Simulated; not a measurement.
# AlP: the cost of one run

Program: an electronic-structure code. PAW datasets, plane waves. Computed, not measured; no magnetism was allowed, and the structure may never have been made.

## 1. The cell

The unstrained cell was relaxed with r2SCAN; in each strained cell the atoms were relaxed again with r2SCAN. Names of k-points are those of the unstrained zone, where strain can split equivalent points. First state: no strain.

The symmetry is P6_3mc (No. 186, hexagonal); conventional cell a = 3.867 Å, c = 6.352 Å, 20.56 Å³ an atom. Around Al lie 4 P at 2.37–2.38 Å; around P lie 4 Al at 2.37–2.38 Å.

The structure in full:

```
Al P
1.0
     3.86657    0.00000    0.00000
    -1.93328    3.34855    0.00000
     0.00000    0.00000    6.35211
Al P
2 2
Cartesian
  0.0000 2.2324 0.0010
  1.9333 1.1162 3.1771
  0.0000 2.2324 2.3810
  1.9333 1.1162 5.5571
```

## 2. No strain: PBE

The input, input.yaml:

```yaml
crystal:
  lattice:
    - [3.8665674888, 0.0, 0.0]
    - [-1.9332837444, 3.3485456708, 0.0]
    - [0.0, 0.0, 6.3521130362]
  atoms:
    - { symbol: Al, position: [0.3333333333, 0.6666666667, 0.0001639875] }
    - { symbol: Al, position: [0.6666666667, 0.3333333333, 0.5001639875] }
    - { symbol: P, position: [0.3333333333, 0.6666666667, 0.3748360125] }
    - { symbol: P, position: [0.6666666667, 0.3333333333, 0.8748360125] }
kpoints:
  mp_grid: { grid: [12, 12, 4] }
  band_path:
    path:
      - [0.0, 0.0, 0.0]
      - [0.5, 0.0, 0.0]
      - [0.3333333333, 0.3333333333, 0.0]
      - [0.0, 0.0, 0.5]
      - [0.5, 0.0, 0.5]
      - [0.3333333333, 0.3333333333, 0.5]
      - [0.0, 0.5, 0.0]
    npoints: 1
hamiltonian:
  xc: pbe
scf:
  occupations: { method: fermi_dirac, width: 0.02 }
  n_extra_bands: 5
output:
  forces: true
  stress: true
  eigenvalues: true
```

The run is started by

```sh
$ dft run input.yaml --threads 2 --pin off --max-ram 29491MiB --backend cpu --events-out ev --progress --plain --runs-dir out
```

**Question.** How long does this run take on 2 threads of AMD EPYC 7R13 (Zen 3), shared host, and how much memory does it need?

About 2.7 s, with a peak of 0.4 GiB.
